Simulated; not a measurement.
**Calculated field gradients at the nuclei for InP under strain**

The cell is a structure deposited in the COD, relaxed with PBE at fixed cell and then changed (z stretched by 2 %, ions relaxed).

```xyz
2
Lattice="0.0000 2.9343 2.9930 2.9343 0.0000 2.9930 2.9343 2.9343 0.0000" Properties=species:S:1:pos:R:3 pbc="T T T"
In    0.0000    0.0000    0.0000
P     1.4672    1.4672    1.4965
```

Atoms are numbered from 1 in the order listed; like atoms form one site, named after its first atom.

Computed with an electronic-structure code: DFT, PBE, plane waves and PAW, scalar-relativistic, 420 eV cutoff, Γ-centred 13×13×13 k-points, Fermi–Dirac smearing 0.02 eV.

Conventions: |V_zz| ≥ |V_yy| ≥ |V_xx|, η = (V_xx − V_yy)/V_zz, C_Q = eQV_zz/h. Directions are in the Cartesian axes of the cell vectors above, for the atom listed; none is given where the gradient is under 0.02 or η is above 0.95.

(1) Give the quadrupolar parameters of the distinct sites.

Answers

(1) 

```csv
site,first atom,first shell,V_zz (10²¹ V/m²),η,"direction of V_zz (x, y, z)"
In,1,4 P at 2.56 Å,-0.77,0.00,0.00 0.00 1.00
P,2,4 In at 2.56 Å,0.26,0.00,0.00 0.00 1.00
```

An axis of threefold or higher order runs through In and P, so V_zz lies along it and η is zero.

Without spin–orbit coupling (the program notes it for In) the gradients can shift by some per cent, and by up to a factor of two, as the program warns.

The relaxation (1 step) took 15 s of wall time (13 s of CPU time) and 0.57 GiB at its peak, on 1 thread of Intel Xeon Platinum 8488C (Sapphire Rapids) (x86_64; 16 cores open to the job, memory cap 3.0 GiB, no GPU), a shared host with a load of 0.4 a core.
